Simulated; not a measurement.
**Phonon spectrum of GeCl$_{2}$**

Method: DFT PBE+D3(BJ), scalar-relativistic, plane waves, PAW. Settings: 420 eV plane-wave cutoff, Γ-centred 6×6×2 mesh, fixed occupations. No spin polarisation. Phonons by linear response, acoustic sum rule imposed.

Relaxed structure:
```
CELL_PARAMETERS angstrom
3.89612 0.00000 0.00000
-1.94806 3.37414 0.00000
0.00000 0.00000 11.89702
ATOMIC_POSITIONS crystal
Ge 0.66667 0.33333 0.12177
Ge 0.33333 0.66667 0.62177
Cl 0.33333 0.66667 0.24639
Cl 0.00000 0.00000 0.99725
Cl 0.00000 0.00000 0.49725
Cl 0.66667 0.33333 0.74639
```

The cell was found from a structure generator's guess, not taken from experiment. The q mesh is coarse, so values between its points are rough. Modes under 40 cm⁻¹ are poorly fixed.

Force constants from linear response on a 2×2×1 q mesh.

Problem. Is the structure dynamically stable on the q mesh?

Solution. No: at q = (0.000, -0.500, 0.000) a mode is imaginary, 70i cm⁻¹.

Problem. Give the frequencies (cm⁻¹) at the zone-boundary points of high symmetry (interpolated where a point lies off the q mesh).

Solution.
```tsv
point	q	frequencies
M	0.500 0.000 0.000	70i 68i 65i 56i 55 58 71 75 112 115 142 147 163 169 198 199 213 223
K	0.333 0.333 0.000	45 49 49 54 54 62 80 80 130 133 133 136 143 143 184 187 187 190
A	0.000 0.000 0.500	13 13 13 13 31 31 37 37 37 37 153 153 153 153 198 198 255 255
L	0.500 0.000 0.500	68i 68i 62i 62i 57 57 73 73 114 114 144 144 165 165 199 199 218 218
H	0.333 0.333 0.500	49 49 53 53 54 54 82 82 132 132 133 133 144 144 187 187 187 187
```

Run time: the PBE+D3(BJ) phonon run behind this needed 10 min of wall time on one thread of Intel Xeon at 2.5 GHz (Skylake/Cascade Lake), with a peak memory of 1.1 GiB. The command was `dft run input.yaml --threads 1 --pin off --max-ram 2560MiB --backend cpu --events-out ev --progress --plain --runs-dir out`. The host was shared, so the time is rough. The program was a development build.
